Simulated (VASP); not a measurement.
# MnO₂: exchange constants from collinear orders

MnO₂, sheet, 24 atoms in the cell. LDA, DFT+U, collinear orders mapped on a Heisenberg model; PAW potentials O, Mn_pv (LDA set).

Supercell matrix: 2, 0, 0, 0, 2, 0, 0, 0, 2; U: 5 eV on Mn d; LDAUTYPE: 2.

## Input

INCAR.step1:
```
SYSTEM = MnO2
PREC = Accurate ; ENCUT = 450
EDIFF = 1E-6 ; NELM = 200
ALGO = Normal ; ISMEAR = 0
SIGMA = 0.05 ; LREAL = .False.
LASPH = .True. ; LMAXMIX = 4
LORBIT = 11 ; LWAVE = .False.
LCHARG = .False. ; GGA = CA
VOSKOWN = 1 ; ISPIN = 2
AMIX = 0.2 ; BMIX = 1E-4
AMIX_MAG = 0.8 ; BMIX_MAG = 1E-4
LDAU = .True. ; LDAUTYPE = 2
LDAUL = -1 2 ; LDAUU = 0 5
LDAUJ = 0 0 ; LDAUPRINT = 1
MAGMOM = 0 0 0 0 0 0 0 0 0 0 0 0 0 0 0 0 5 5 5 5 5 5 5 5
```

INCAR.step2, as INCAR.step1 but for:
```
- MAGMOM = 0 0 0 0 0 0 0 0 0 0 0 0 0 0 0 0 5 5 5 5 5 5 5 5
+ MAGMOM = 0 0 0 0 0 0 0 0 0 0 0 0 0 0 0 0 5 5 5 5 -5 -5 -5 -5
```

INCAR.step3 to INCAR.step5 change the same tag again: MAGMOM = 0 0 0 0 0 0 0 0 0 0 0 0 0 0 0 0 5 5 5 5 5 -5 -5 -5, 0 0 0 0 0 0 0 0 0 0 0 0 0 0 0 0 5 5 5 5 5 5 -5 -5, 0 0 0 0 0 0 0 0 0 0 0 0 0 0 0 0 5 5 5 5 5 -5 5 -5.

KPOINTS:
```
k-points
0
Gamma
  4 4 1
```

POSCAR:
```
MnO2
1.0
    5.7099108742      0.0000000000      0.0000000000
   -2.8549554370     -4.9449278704      0.0000000000
    0.0000000000      0.0000000000    -35.8083576192
O Mn
16 8
Direct
    0.0000000000      0.0000000000      0.2234115311
    0.0000000000      0.0000000000      0.7234115311
    0.0000000000      0.5000000000      0.2234115311
    0.0000000000      0.5000000000      0.7234115311
    0.5000000000      0.0000000000      0.2234115311
    0.5000000000      0.0000000000      0.7234115311
    0.5000000000      0.5000000000      0.2234115311
    0.5000000000      0.5000000000      0.7234115311
    0.3333333333      0.1666666667      0.2765884690
    0.3333333333      0.1666666667      0.7765884690
    0.3333333333      0.6666666667      0.2765884690
    0.3333333333      0.6666666667      0.7765884690
    0.8333333333      0.1666666667      0.2765884690
    0.8333333333      0.1666666667      0.7765884690
    0.8333333333      0.6666666667      0.2765884690
    0.8333333333      0.6666666667      0.7765884690
    0.1666666667      0.3333333334      0.2500000000
    0.1666666667      0.3333333334      0.7500000000
    0.1666666667      0.8333333334      0.2500000000
    0.1666666667      0.8333333334      0.7500000000
    0.6666666666      0.3333333334      0.2500000000
    0.6666666666      0.3333333334      0.7500000000
    0.6666666667      0.8333333334      0.2500000000
    0.6666666667      0.8333333334      0.7500000000
```

Commands (each step's output is kept before the next begins):
```
cat potpaw_LDA.64/O/POTCAR potpaw_LDA.64/Mn_pv/POTCAR > POTCAR
cp INCAR.step1 INCAR
mpirun -np 8 vasp_std > vasp.out
rm WAVECAR CHG
cp INCAR.step2 INCAR
mpirun -np 8 vasp_std > vasp.out
rm WAVECAR CHG
cp INCAR.step3 INCAR
mpirun -np 8 vasp_std > vasp.out
rm WAVECAR CHG
cp INCAR.step4 INCAR
mpirun -np 8 vasp_std > vasp.out
rm WAVECAR CHG
cp INCAR.step5 INCAR
mpirun -np 8 vasp_std > vasp.out
```

## Result

- Lowest order (signs of the moments, atom by atom): parallel

Magnetic orders; + and - are the signs of the moments in the order of the atoms:

| Order of the moments | Energy (meV per magnetic atom) | Moment (muB) | Gap (eV) | Order kept, with moments over 0.3 muB |
|---|---|---|---|---|
| parallel | 0.0 | 3.22 | 2.24 | yes |
| ++++---- | 65.4 | 3.10 | 2.26 | yes |
| +++++--- | 56.8 | 3.11 | 2.18 | yes |
| ++++++-- | 48.2 | 3.13 | 2.18 | yes |
| +++++-+- | 32.7 | 3.16 | 2.17 | yes |

Exchange constants fitted:

| Shell | Distance (Å) | Neighbours | J (meV) |
|---|---|---|---|
| 1 | 2.85 | 6 | 16.27 |

DFT+U with 5 eV on Mn d.

Energies follow E = E0 - sum over pairs, each counted once, of J e_i.e_j with unit vectors, so a positive J favours parallel moments.

Limits: Only collinear orders were run; these are results with U (5 eV on Mn d).

VASP 6.6.1 took 1406 s on 8 cores (Intel Xeon 6975P-C (Granite Rapids)), a shared host.
